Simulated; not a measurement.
Molecular dynamics on a 1×1×1 supercell (2 atoms) of SnTe (zincblende), relaxed with r2SCAN. Forces come from PBEsol in a PAW code: a Langevin thermostat at fixed volume, 1000 K, steps of 2 fs. Spin polarisation is off, nuclei are classical, and the run is far too short for thermal averages. The structure comes from a prototype and may be hypothetical.

```yaml
crystal:
  lattice:
    - [0.0, 3.5839840077, 3.5839840077]
    - [3.5839840077, 0.0, 3.5839840077]
    - [3.5839840077, 3.5839840077, 0.0]
  atoms:
    - { symbol: Sn, position: [0.0, 0.0, 0.0] }
    - { symbol: Te, position: [0.25, 0.25, 0.25] }
kpoints:
  mp_grid: { grid: [4, 4, 4] }
hamiltonian:
  xc: pbesol
scf:
  occupations: { method: fermi_dirac, width: 0.086 }
md:
  ensemble: nvt_langevin
  temperature: 1000
  timestep: 2.0
  n_steps: 20
  initial_velocities: maxwell_boltzmann
  seed: 9723
```

Command: `dft run input.yaml --threads 4 --pin off --max-ram 3686MiB --backend cpu --events-out ev --progress --plain --runs-dir out`.

Question: What wall time did it need on 4 threads of Intel(R) Xeon(R) Processor @ 2.50GHz (Skylake/Cascade Lake) (shared host), load about 0.9 per core, and what peak of host memory did it reach?

Answer: About 38 s, with a peak of 0.51 GiB.

```tsv
step	t (fs)	T (K)	free energy F from step 0 (meV/atom)	kinetic energy (meV/atom)	largest force (eV/Å)
0	0	500	0.0	64.6	0.00
1	2	698	0.1	90.2	0.04
2	4	749	0.6	96.8	0.08
3	6	814	1.3	105.3	0.12
4	8	1023	2.4	132.2	0.16
5	10	1022	3.9	132.1	0.20
6	12	1040	5.8	134.4	0.24
7	14	852	7.9	110.2	0.28
8	16	665	10.0	86.0	0.31
9	18	768	12.2	99.3	0.34
10	20	984	15.0	127.1	0.37
11	22	1191	18.4	153.9	0.41
12	24	1325	22.5	171.2	0.45
13	26	1489	27.3	192.5	0.48
14	28	1384	32.4	178.9	0.52
15	30	1408	37.6	181.9	0.55
16	32	1544	43.2	199.5	0.57
17	34	1100	48.7	142.1	0.59
18	36	1293	54.2	167.2	0.61
19	38	1355	60.3	175.1	0.64
20	40	1261	66.5	162.9	0.66
```

The temperature goes from 500 K to 1261 K in 40 fs. The first value is 1/2 of the setting, since velocities are drawn without the motion of the centre of mass and T is counted over all atoms. By the last step the atoms have moved 0.18 Å in the root mean square, the drift of the whole cell taken out, 0.18 Å at most.

Positions (Å) and forces (eV/Å) at step 20:
```
Sn  -0.091  -0.136  -0.114     0.122   0.455   0.459
Te   1.834   1.887   1.909    -0.122  -0.455  -0.459
```
